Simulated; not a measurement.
**Two states of TiRhSeI**

```
CELL_PARAMETERS angstrom
6.05092 0.02291 -0.01901
0.78173 -3.93345 0.05277
-0.02809 -0.12212 8.97221
ATOMIC_POSITIONS crystal
Ti 0.61116 0.85081 0.43884
Ti 0.22545 0.02472 0.16384
I 0.10746 0.60033 0.46691
I 0.67796 0.34248 0.15535
Rh 0.21761 0.13600 0.83091
Rh 0.70733 0.12460 0.80208
Se 0.44237 0.63325 0.72765
Se 0.94142 0.58671 0.93381
```

Single point with PBE, with U_eff = 1.63 eV on Rh d, U_eff = 4.41 eV on Ti d (all-electron-ortho-atomic projectors). Cutoff 420 eV, PAW datasets, 3×5×2 (shifted by 0.5, 0, 0.5 steps) k mesh, cold filling (width 0.0609 eV).

State A: Ti1 down, Ti2 up (collinear spin). State B: Ti1 up, Ti2 up (collinear spin).

Question: Compare the two self-consistent states.

Answer: State A is lower by 5.8 meV an atom at zero smearing. So small a gap isn't resolved on this mesh where a state is a metal.

```tsv
state	free energy (meV/atom)	largest moment in a small sphere (μB)	net moment (μB/cell)	gap on mesh (eV)	pressure (GPa)	largest force (eV/Å)
A	0.0	1.78	0.01	metal	-3.4	2.64
B	5.9	1.79	4.08	metal	-3.3	2.64
```

Origin: two films stacked, so it need not be a known compound. Caveats: the k mesh is coarse if the cell is a metal; atoms or cell far from equilibrium.

Timing: of two timed runs behind this (inputs of 8 atoms), the shorter took 2.4 min of wall time and the longer 3.3 min, on one thread (processor not recorded). The program was a development build.
